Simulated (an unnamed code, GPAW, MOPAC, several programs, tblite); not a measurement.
**Many methods on one cell: TiOTe (Janus 2H monolayer)**

A free-standing Janus 2H monolayer of TiOTe, relaxed with r2SCAN in the unnamed code, was computed with several methods. The sheet's in-plane cell has a = 3.260 Å, b = 3.260 Å (γ = 120.0°), and its outermost atoms lie 2.85 Å apart along the normal. Ti is surrounded by 3 O at 2.02 Å and 3 Te at 2.82 Å; O is surrounded by 3 Ti at 2.02 Å and 1 Te at 2.85 Å; Te is surrounded by 3 Ti at 2.82 Å and 1 O at 2.85 Å and 6 Te at 3.26 Å. Spin-unpolarised throughout. Whether this structure exists isn't addressed.

```xyz
3
Lattice="3.2599 0.0000 0.0000 -1.6299 2.8231 0.0000 0.0000 0.0000 30.4587" Properties=species:S:1:pos:R:3 pbc="T T F"
Ti    0.0000    1.8821    9.4520
O     1.6299    0.9410   10.1977
Te    1.6299    0.9410    7.3503
```
Two periodic directions, a and b.

Gaps and times are for a single point on this cell. Times are rough, from shared hosts (Arm Neoverse V1), and each method has its own mesh and cell size. PM7 (MOPAC): levels, charges or heat of formation failed a check of plausibility, so no values are given. PM6 (MOPAC), PM7 (MOPAC), GFN1-xTB (tblite), GFN2-xTB (tblite) treat a cluster of cells at its zone centre, which samples few k points: where these miss a band edge, the gap comes out too large for that reason alone. Gaps from k meshes are read at a limited set of points (mesh, symmetry points, PBE's band edges), so each method's own least gap may be somewhat smaller. xTB and the PM methods were fitted mostly to molecules, and can miss a solid's gap by electronvolts. Minimal bases can be far off for gaps. d marks a direct gap, i an indirect one (no mark: not told apart), a dash a value that wasn't computed or didn't pass its checks.

| method | kind | gap (eV) | atoms computed | processor time |
| --- | --- | --- | --- | --- |
| GFN1-xTB (tblite) | tight binding | 0.19 | 27 | – |
| GFN2-xTB (tblite) | tight binding | 0.06 | 27 | – |
| PM7 (MOPAC) | semi-empirical | – | 27 | – |
| light PBE (260 eV and a coarse mesh) | light plane-wave | overlap 0.54 | 3 | 4.9 s |
| PM6 (MOPAC) | semi-empirical | 3.87 | 27 | – |
| PBE | semilocal | overlap 0.55 | 3 | 17 s |
| PBE/single zeta (GPAW) | small basis | overlap 0.59 | 3 | – |
| r2SCAN | semilocal | overlap 0.42 | 3 | 44 s |

With PBE and r2SCAN the bands overlap or touch, or nearly. Semilocal functionals can close a real gap, so this doesn't show a metal; small gaps of other methods may in turn close between the points read or with spin-orbit coupling, and the solid may be a semimetal.

No spin-orbit coupling is included; it can move band edges with weight on the heavy atoms by tenths of an eV.
